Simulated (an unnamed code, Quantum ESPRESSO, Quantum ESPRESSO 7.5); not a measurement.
## honeycomb MgO, 1 layer: biaxial strain by an ASE script

Wanted: deformation of the bands of honeycomb MgO, 1 layer, driven from Python.

Main program and level: Quantum ESPRESSO 7.5; plane-wave DFT, PBE, GBRV ultrasoft pseudopotentials (geometry by the unnamed code with PAW datasets; geometry under PBE).

Most raw output is cut from this account.

## 1. Set-up

The cell holds 2 atoms: 1 O and 1 Mg. Its edges and angles: a = 3.300 Å, b = 3.300 Å, c = 15.000 Å, α = 90.0°, β = 90.0°, γ = 120.0°. It derives from MgO. Vacuum lies along c.

This sheet is a model structure: its symmetry is held, and its stability is not tested here.

## 2. Relaxation with the unnamed code

A relaxation in the unnamed code fixes the structure of this slab for the runs on it.

File input.yaml:

```yaml
crystal:
  lattice:
    - [3.3, 0.0, 0.0]
    - [-1.65, 2.8578838325, 0.0]
    - [0.0, 0.0, 15.0]
  atoms:
    - { symbol: O, position: [0.6666666667, 0.3333333333, 0.5] }
    - { symbol: Mg, position: [0.3333333333, 0.6666666667, 0.5] }
kpoints:
  mp_grid: { grid: [12, 12, 1] }
hamiltonian:
  xc: pbe
scf:
  occupations: { method: fermi_dirac, width: 0.05 }
  convergence: { dr2_threshold: 1.0e-08 }
efield:
  axis: 3
  dipole_correction: true
  ramp_position: 0.97
  ramp_width: 0.04
relax:
  f_tol: 0.01
  cell: { fix: [c, alpha, beta] }
output:
  write_potential: true
  write_density: true
  volumetric_format: npy
```

The run is started by

```console
$ dft run input.yaml --threads 2 --pin off --max-ram 4096MiB --backend cpu --events-out ev --progress --plain --runs-dir out
```

It took 2.7 s on 2 threads of Arm Neoverse V2, shared host; peak memory 0.36 GiB; 5.2 s of CPU time.

Little changed from the start: no atom moved by 0.005 Å and no cell edge by 0.1 %.

Numbers from this step:

```
free energy                                                      : -2493.2276 eV
Fermi energy                                                     : -2.031 eV
gap by band count                                                : 3.379 eV
symmetry operations                                              : 6
dipole along the normal                                          : 1.69e-6 e·Å
vacuum level at the upper face over a Fermi level inside the gap : 3.783 eV
vacuum level at the lower face over a Fermi level inside the gap : 3.783 eV
```

## 3. The script

Under ESM bc1 levels count from the vacuum, or from the mean of the two vacuum levels where the sheet has a dipole, so band edges at unlike strains can be compared.

Level of this step: plane-wave DFT, PBE, GBRV ultrasoft pseudopotentials (Quantum ESPRESSO 7.5).

File run.py:

```python
import json
import numpy as np
from ase import Atoms
from ase.calculators.espresso import Espresso, EspressoProfile

profile = EspressoProfile(command='mpirun -n 2 pw.x -nk 2', pseudo_dir='../pseudo')
pseudopotentials = {'Mg': 'mg_pbe_v1.4.uspp.F.UPF', 'O': 'o_pbe_v1.2.uspp.F.UPF'}
system = {'ecutwfc': 40, 'ecutrho': 200, 'occupations': 'smearing', 'smearing': 'fd', 'degauss': 0.002}


def calculator(name, kpts, **extra):
    data = dict(control=dict(tprnfor=True, verbosity='high', disk_io='none'),
                system=system | extra,
                electrons=dict(conv_thr=1e-09, mixing_beta=0.4, mixing_mode='plain',
                               electron_maxstep=100))
    return Espresso(profile=profile, directory=name, pseudopotentials=pseudopotentials, kpts=kpts, input_data=data)


def centre(atoms):
    z = atoms.positions[:, 2]
    atoms.positions[:, 2] -= (z.max() + z.min()) / 2  # ESM wants the slab about z = 0
    return atoms

sheet = Atoms(
    ['O', 'Mg'],
    scaled_positions=[
        [0.6666666667, 0.3333333333, 0.5000000000],
        [0.3333333333, 0.6666666667, 0.5000000000]],
    cell=[
        [3.300000000007, 0.000000000000, 0.000000000000],
        [-1.650000000003, 2.857883832494, 0.000000000000],
        [0.000000000000, 0.000000000000, 15.000000000000]],
    pbc=True)

rows = []
for strain in [-0.03, -0.015, 0.0, 0.015, 0.03]:
    atoms = sheet.copy()
    atoms.set_cell(sheet.cell.array * [[1 + strain], [1 + strain], [1]], scale_atoms=True)
    atoms = centre(atoms)
    atoms.calc = calculator(f's{strain:+.3f}', (12, 12, 1), assume_isolated='esm', esm_bc='bc1', nbnd=12)
    energy = atoms.get_potential_energy()
    levels = np.array([atoms.calc.get_eigenvalues(kpt=i) for i in range(len(atoms.calc.get_ibz_k_points()))])
    top, bottom = levels[:, 7].max(), levels[:, 8].min()
    direct = (levels[:, 8] - levels[:, 7]).min()
    rows.append([strain, energy, top, bottom, direct])
    print(f'strain {strain:+.3f}: E = {energy:.5f} eV, valence top {top:.3f}, conduction bottom {bottom:.3f}, '
          f'gap {bottom - top:.3f}, least direct gap {direct:.3f} eV')

x, energy, top, bottom, direct = np.array(rows).T
area = np.linalg.norm(np.cross(*sheet.cell[:2]))
stiffness = np.polyfit(x, energy, 2)[0] / area * 16.0218  # C11 + C12, heights clamped
print(f'valence and conduction edges move by {np.polyfit(x, top, 1)[0]:.2f} and {np.polyfit(x, bottom, 1)[0]:.2f} eV per unit biaxial strain')
print(f'C11 + C12 with clamped heights: {stiffness:.1f} N/m')
json.dump(dict(rows=rows, stiffness=stiffness), open('result.json', 'w'))
```

The run is started by

```console
$ OMP_NUM_THREADS=1 python run.py
```

This step gave:

- biaxial stiffness: 127.2 N/m

Band edge from the vacuum level against biaxial strain:

```csv
biaxial strain (%),valence top (eV),conduction bottom (eV)
-3.00,-5.62,-2.01
-1.50,-5.59,-2.08
0.00,-5.55,-2.16
1.50,-5.51,-2.24
3.00,-5.47,-2.32
```

Table of gap by biaxial strain:

```csv
biaxial strain (%),on the mesh (eV),least direct (eV)
-3.00,3.61,3.86
-1.50,3.50,3.79
0.00,3.39,3.71
1.50,3.27,3.63
3.00,3.15,3.54
```

Energy over the lowest against biaxial strain:

```csv
biaxial strain (%),energy over the lowest (meV)
-3.00,77.1
-1.50,19.4
0.00,0
1.50,14.2
3.00,57.6
```

## 4. Running the series: PBE, SG15 norm-conserving

Level of this step: plane-wave DFT, PBE, SG15 norm-conserving pseudopotentials (Quantum ESPRESSO 7.5).

run.py is the input of step 3 with these lines changed:

```diff
@@ -6,4 +6,4 @@
 profile = EspressoProfile(command='mpirun -n 2 pw.x -nk 2', pseudo_dir='../pseudo')
-pseudopotentials = {'Mg': 'mg_pbe_v1.4.uspp.F.UPF', 'O': 'o_pbe_v1.2.uspp.F.UPF'}
-system = {'ecutwfc': 40, 'ecutrho': 200, 'occupations': 'smearing', 'smearing': 'fd', 'degauss': 0.002}
+pseudopotentials = {'Mg': 'Mg_ONCV_PBE-1.2.upf', 'O': 'O_ONCV_PBE-1.2.upf'}
+system = {'ecutwfc': 60, 'ecutrho': 240, 'occupations': 'smearing', 'smearing': 'fd', 'degauss': 0.002}
```

The run is started by

```console
$ OMP_NUM_THREADS=1 python run.py
```

Read from the output:

| Property | Result |
| --- | --- |
| biaxial stiffness | 133.4 N/m |

The band edge from the vacuum level by biaxial strain:

```csv
biaxial strain (%),valence top (eV),conduction bottom (eV)
-3.00,-5.64,-2.03
-1.50,-5.60,-2.10
0.00,-5.56,-2.18
1.50,-5.52,-2.26
3.00,-5.48,-2.35
```

The gap by biaxial strain:

```csv
biaxial strain (%),on the mesh (eV),least direct (eV)
-3.00,3.61,3.85
-1.50,3.49,3.78
0.00,3.38,3.71
1.50,3.26,3.62
3.00,3.13,3.52
```

Energy over the lowest against biaxial strain:

```csv
biaxial strain (%),energy over the lowest (meV)
-3.00,84.5
-1.50,22.0
0.00,0
1.50,13.7
3.00,57.0
```

## 5. The arithmetic

Under equal strain ε in the plane, E = A (C11 + C12) ε². From the points at ±1.5 %: d²E/dε² = (19.42 + 14.18 − 2 × 0.00) meV / 0.015² = 149 eV, and 149/(2 × 9.431 Å²) × 16.02 = 127 N/m.

## 6. Outcome

```
C11 + C12, heights clamped, PBE, GBRV ultrasoft                                   : 127 N/m
gap on the mesh at zero strain, PBE, GBRV ultrasoft                               : 3.39 eV
valence top below the vacuum at zero strain, PBE, GBRV ultrasoft                  : 5.55 eV
shift of the valence top per unit biaxial strain, PBE, GBRV ultrasoft             : 2.6 eV
shift of the conduction bottom per unit biaxial strain, PBE, GBRV ultrasoft       : -5.1 eV
C11 + C12, heights clamped, PBE, SG15 norm-conserving                             : 133 N/m
gap on the mesh at zero strain, PBE, SG15 norm-conserving                         : 3.38 eV
valence top below the vacuum at zero strain, PBE, SG15 norm-conserving            : 5.56 eV
shift of the valence top per unit biaxial strain, PBE, SG15 norm-conserving       : 2.6 eV
shift of the conduction bottom per unit biaxial strain, PBE, SG15 norm-conserving : -5.3 eV
```

In words: The sheet's biaxial stiffness comes to 127 N/m and its gap at zero strain to 3.39 eV (PBE, GBRV ultrasoft). From −3 % to +3 % the gap on the mesh goes from 3.61 to 3.15 eV; it is indirect at every strain. Semilocal gaps are too small.

[Logs are printed without paths, hosts, clocks, repeated set-up lines and the standing remarks that a program may print on its own settings, such as how far it seeks lower states.]

[Hosts, paths, dates, database ids (printed as entryN), source tags and the programs' standing remarks are cut or masked in the printed files.]

[Maps of the electrostatic potential energy from the unnamed code leave out the sawtooth potential of an applied field or a dipole correction, so their vacuum need not be flat; planar profiles and work functions include it.]
